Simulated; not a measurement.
**Screening candidate structures of Tb5O**

Computed with an electronic-structure code, DFT PBE, scalar-relativistic, plane waves, PAW, and for the lanthanide a 4f-in-core norm-conserving potential. Each cell gets a short relaxation within its symmetry: 690 eV, a coarse mesh through Γ, smearing of 0.2 eV, at most 16 steps to 0.08 eV/Å and 0.8 GPa. No spin polarisation. Energies are free energies per atom, good to about 0.1 eV/atom between metallic cells, end volumes are rough, and groups of ends are read at 0.1 Å.

The candidates are structure types from databases with the species swapped and random cells on Wyckoff sites, with guessed sizes.

```csv
#,made from,sites,V start (Å³/atom)
1,random sites (P6mm),"Tb 1a, 3c, 1a; O 1a",25.9
2,random sites (R32),"Tb 6c, 9e; O 3b",27.2
3,random sites (P-6m2),"Tb 2i, 3j; O 1e",24.4
4,random sites (Cmmm),"Tb 4h, 4i, 2a; O 2c",27.9
5,random sites (I4/mmm),"Tb 8i, 2a; O 2b",26.1
6,CeIr5 cell (P6/mmm),"Tb 2c, 3g; O 1a",23.9
7,Nd5Mg cell (R32),"Tb 9d, 6c; O 3b",29.0
8,random sites (P4mm),"Tb 2c, 2c, 1a; O 1a",25.4
9,random sites (Immm),"Tb 8k, 2d; O 2b",23.3
10,random sites (P6/mmm),"Tb 2e, 3g; O 1a",25.9
11,BaBi5 cell (P2/m),"Tb 2n, 2m, 1e; O 1a",25.6
12,random sites (P6/mmm),"Tb 2d, 2e, 1a; O 1b",24.8
13,random sites (P-6),"Tb 3j, 1b, 1f; O 1e",26.7
14,TmCu5 cell (F-43m),"Tb 16e, 4d; O 4a",19.9
15,random sites (F-43m),"Tb 16e, 4a; O 4b",24.6
16,HfPd5 cell (Cmmm),"Tb 4i, 2c, 4j; O 2a",23.2
17,random sites (P6/mmm),"Tb 2e, 3f; O 1b",23.8
18,random sites (P6/mmm),"Tb 4h, 1b; O 1a",24.3
19,random sites (R-3m),"Tb 9d, 6c; O 3b",23.3
20,random sites (P4/mmm),"Tb 4i, 1c; O 1d",27.1
21,random sites (P6/mmm),"Tb 2e, 3g; O 1b",28.0
22,ZrCu5 cell (F-43m),"Tb 4c, 16e; O 4a",22.9
23,Hf5Pb cell (P4/mmm),"Tb 2h, 2g, 1b; O 1c",24.7
24,random sites (P6/mmm),"Tb 4h, 1a; O 1b",28.6
25,random sites (P-62m),"Tb 3f, 2c; O 1b",25.7
```

Question: What does the screen give?

Answer: The lowest end has space group Cmmm (No. 65) and 27.3 Å³/atom; only candidate 11 reaches it. The lowest start before relaxing, candidate 4, ends 0.25 eV/atom higher, so unrelaxed energies would have misled. 2 other ends lie within 0.1 eV/atom of it, so the top isn't resolved yet.

| # | E start (eV/atom) | E end (eV/atom) | end group | V end (Å³/atom) | finished | same end as |
| --- | --- | --- | --- | --- | --- | --- |
| 11 | 0.97 | 0.00 | Cmmm | 27.3 | yes | - |
| 13 | 0.69 | 0.05 | P-6 | 30.6 | yes | - |
| 2 | 1.04 | 0.07 | R32 | 30.7 | yes | - |
| 23 | 0.86 | 0.13 | P4/mmm | 25.4 | yes | - |
| 16 | 0.77 | 0.23 | Cmmm | 30.3 | yes | - |
| 4 | 0.39 | 0.25 | Cmmm | 30.3 | yes | - |
| 7 | 0.72 | 0.25 | R-3m | 26.0 | yes | - |
| 19 | 2.04 | 0.28 | R-3m | 31.8 | yes | - |
| 8 | 1.28 | 0.28 | P4mm | 29.9 | stopped early | - |
| 15 | 1.43 | 0.39 | F-43m | 40.2 | yes | - |
| 17 | 2.66 | 0.49 | P6/mmm | 46.8 | yes | - |
| 10 | 2.33 | 0.49 | P6/mmm | 47.0 | yes | 17 |
| 25 | 2.12 | 0.51 | P-62m | 31.2 | yes | - |
| 20 | 0.95 | 0.55 | P4/mmm | 28.7 | yes | - |
| 5 | 2.87 | 0.72 | I4/mmm | 37.3 | yes | - |
| 9 | 0.91 | 0.77 | I4/mmm | 28.2 | yes | - |
| 3 | 4.27 | 0.79 | P6/mmm | 47.5 | yes | - |
| 1 | 3.11 | 0.79 | P6/mmm | 47.0 | yes | 3 |
| 21 | 1.37 | 0.79 | P6/mmm | 46.8 | yes | 3 |
| 18 | 1.85 | 0.89 | P6/mmm | 27.7 | yes | - |
| 12 | 2.85 | 0.89 | P6/mmm | 36.5 | yes | - |
| 24 | 1.08 | 0.91 | P6/mmm | 27.7 | yes | 18 |
| 14 | 1.90 | 1.22 | F-43m | 30.5 | yes | - |
| 22 | 1.51 | 1.23 | F-43m | 30.3 | yes | 14 |
| 6 | 1.91 | 1.47 | P6/mmm | 33.5 | yes | - |

Energies count from the lowest end; groups are read at 0.1 Å. Cells stopped early, at the step cap or the time limit, are upper bounds. Ends are matched loosely, so a merged end can be a slightly distorted copy, and ends listed apart can be strained forms of one structure.

The runs shown took about 32 CPU minutes on Intel(R) Xeon(R) Platinum 8375C CPU @ 2.90GHz (Ice Lake), a shared host. Some structure types and database cells were kept out of the candidates from the start, so a known form may be missing.

The lanthanide is trivalent by construction, without f bands, f moments or other valences.
